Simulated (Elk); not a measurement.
**Band table of a virtual crystal with nuclear charges 31.55**

```
cell (Å)
  -1.6810 1.6810 1.6810
  1.6810 -1.6810 1.6810
  1.6810 1.6810 -1.6810
atom  nuclear charge  fractional position
  1  31.55  0.0000 0.0000 0.0000
```

This is a prototype cell at a chosen volume, and whether it is the ground state is a separate question.

All numbers are LDA results (scalar-relativistic) from Elk 11.2.3 (with local patches), with a Γ-centred 16×16×16 k mesh, Fermi–Dirac smearing of 0.082 eV, R·Kmax = 7.5, lmax = 8, sphere radii Z=31.55 2.60 bohr, no spin polarisation. Methods: all-electron APW+lo with Dirac cores.

Fractional nuclear charges stand for the mean of neighbouring elements (virtual-crystal approximation).

Elk's basis wasn't converged run by run.

Path points, in fractions of the reciprocal vectors: Γ (0.000, 0.000, 0.000), H (0.500, -0.500, 0.500), N (0.000, 0.000, 0.500), P (0.250, 0.250, 0.250). The distance column jumps between branches of the path. Levels in eV from the Fermi level; bands 1 to 11, counted from the lowest band of the run. The gap is zero.

```
# k(1/Å) point b1 b2 b3 b4 b5 b6 b7 b8 b9 b10 b11
0.000 Γ -20.12 -20.12 -20.12 -20.00 -20.00 -12.16 10.48 10.48 10.48 15.74 15.74
0.187 - -20.12 -20.12 -20.11 -20.00 -20.00 -12.03 9.80 9.89 9.89 15.46 15.49
0.374 - -20.11 -20.11 -20.10 -20.01 -19.99 -11.63 8.33 8.50 8.50 13.20 15.57
0.561 - -20.09 -20.09 -20.08 -20.03 -20.00 -10.96 6.71 6.87 6.87 11.23 16.13
0.748 - -20.07 -20.07 -20.06 -20.05 -20.01 -10.03 5.19 5.29 5.29 9.55 17.07
0.934 - -20.07 -20.05 -20.05 -20.03 -20.03 -8.84 3.87 3.87 3.87 8.15 18.26
1.121 - -20.10 -20.06 -20.02 -20.02 -20.00 -7.39 2.67 2.67 2.78 7.02 14.97
1.308 - -20.12 -20.09 -19.99 -19.99 -19.98 -5.73 1.71 1.71 1.93 6.15 11.60
1.495 - -20.14 -20.13 -19.96 -19.96 -19.95 -3.90 1.01 1.01 1.29 5.53 8.56
1.682 - -20.15 -20.15 -19.94 -19.94 -19.94 -2.07 0.59 0.59 0.80 5.16 6.12
1.869 H -20.16 -20.16 -19.94 -19.94 -19.94 -1.01 0.45 0.45 0.45 5.04 5.04
2.058 - -20.15 -20.15 -19.95 -19.94 -19.94 -1.91 -0.14 0.59 1.32 5.45 5.88
2.246 - -20.14 -20.13 -19.98 -19.96 -19.93 -3.15 -1.27 1.02 2.48 6.69 7.78
2.435 - -20.12 -20.10 -20.03 -19.99 -19.93 -4.23 -2.38 1.72 3.51 8.64 10.20
2.624 - -20.11 -20.08 -20.06 -20.01 -19.93 -5.09 -3.30 2.66 4.56 10.90 12.98
2.813 - -20.13 -20.11 -20.03 -20.01 -19.92 -5.70 -3.99 3.78 5.72 12.27 13.17
3.002 - -20.16 -20.12 -20.01 -20.00 -19.92 -6.07 -4.41 4.89 6.97 11.26 11.30
3.190 N -20.17 -20.13 -20.00 -20.00 -19.92 -6.20 -4.55 5.45 7.74 10.42 10.44
3.379 - -20.16 -20.12 -20.00 -20.00 -19.93 -7.33 -3.16 5.60 7.85 10.54 10.56
3.568 - -20.16 -20.12 -20.01 -20.00 -19.96 -8.77 -0.95 6.04 8.17 10.89 10.94
3.757 - -20.15 -20.11 -20.01 -20.00 -20.00 -9.98 1.54 6.75 8.67 11.50 11.56
3.946 - -20.14 -20.11 -20.04 -20.01 -20.00 -10.94 4.21 7.70 9.28 12.36 12.44
4.134 - -20.13 -20.11 -20.08 -20.00 -19.99 -11.62 6.94 8.82 9.88 13.52 13.56
4.323 - -20.12 -20.12 -20.11 -20.00 -20.00 -12.02 9.36 9.93 10.32 14.86 14.97
4.512 Γ -20.12 -20.12 -20.12 -20.00 -20.00 -12.16 10.48 10.48 10.48 15.74 15.74
4.702 - -20.12 -20.12 -20.11 -20.00 -20.00 -12.02 9.31 10.12 10.12 14.93 14.93
4.893 - -20.12 -20.12 -20.08 -20.00 -20.00 -11.61 7.13 8.89 8.89 14.26 14.26
5.083 - -20.12 -20.12 -20.04 -20.00 -20.00 -10.91 4.89 7.07 7.07 14.53 14.53
5.274 - -20.13 -20.13 -20.00 -20.00 -20.00 -9.94 2.82 5.16 5.16 15.37 15.37
5.464 - -20.13 -20.13 -20.00 -20.00 -19.98 -8.71 1.01 3.40 3.40 16.60 16.60
5.654 - -20.12 -20.12 -20.00 -20.00 -19.98 -7.24 -0.48 1.83 1.83 18.12 18.12
5.845 - -20.10 -20.10 -20.01 -20.00 -20.00 -5.64 -1.53 0.51 0.51 19.87 19.87
6.035 - -20.08 -20.08 -20.05 -19.99 -19.99 -4.47 -1.62 -0.57 -0.57 21.69 21.69
6.130 P -20.07 -20.07 -20.07 -19.99 -19.99 -4.33 -1.01 -1.01 -1.01 22.41 22.41
6.226 - -20.09 -20.06 -20.06 -19.99 -19.99 -4.40 -1.38 -1.38 -0.06 21.12 22.63
6.416 - -20.13 -20.04 -20.04 -20.00 -20.00 -4.65 -1.92 -1.92 2.30 18.06 20.57
6.606 - -20.14 -20.04 -20.04 -19.99 -19.99 -4.77 -2.18 -2.18 4.94 15.07 17.43
6.797 - -20.13 -20.06 -20.06 -19.98 -19.98 -4.68 -2.17 -2.17 7.34 12.80 14.41
6.987 - -20.09 -20.08 -20.08 -19.96 -19.96 -4.34 -1.89 -1.89 7.44 11.68 11.68
7.178 - -20.11 -20.11 -20.04 -19.95 -19.95 -3.76 -1.37 -1.37 5.52 9.26 9.26
7.368 - -20.13 -20.13 -19.99 -19.95 -19.95 -2.93 -0.66 -0.66 3.44 7.21 7.21
7.559 - -20.15 -20.15 -19.95 -19.94 -19.94 -1.86 0.08 0.08 1.57 5.68 5.68
7.749 H -20.16 -20.16 -19.94 -19.94 -19.94 -1.01 0.45 0.45 0.45 5.04 5.04
9.367 P -20.07 -20.07 -20.07 -19.99 -19.99 -4.33 -1.01 -1.01 -1.01 22.41 22.41
9.461 - -20.09 -20.07 -20.05 -20.00 -19.99 -4.42 -1.67 -0.85 -0.29 21.42 21.86
9.648 - -20.12 -20.08 -20.01 -20.00 -19.99 -4.95 -2.79 0.18 1.33 19.00 19.06
9.835 - -20.14 -20.10 -20.00 -20.00 -19.97 -5.52 -3.65 1.75 3.19 15.82 16.28
10.022 - -20.16 -20.11 -20.00 -20.00 -19.94 -5.95 -4.22 3.56 5.23 12.93 13.44
10.208 - -20.17 -20.12 -20.00 -20.00 -19.92 -6.17 -4.51 5.16 7.25 10.78 10.99
10.302 N -20.17 -20.13 -20.00 -20.00 -19.92 -6.20 -4.55 5.45 7.74 10.42 10.44
```

Cost: the Elk run behind this needed 20 s on one thread of Arm Neoverse N1. The command was `OMP_NUM_THREADS=1 elk`. The host was shared, so the time is rough.
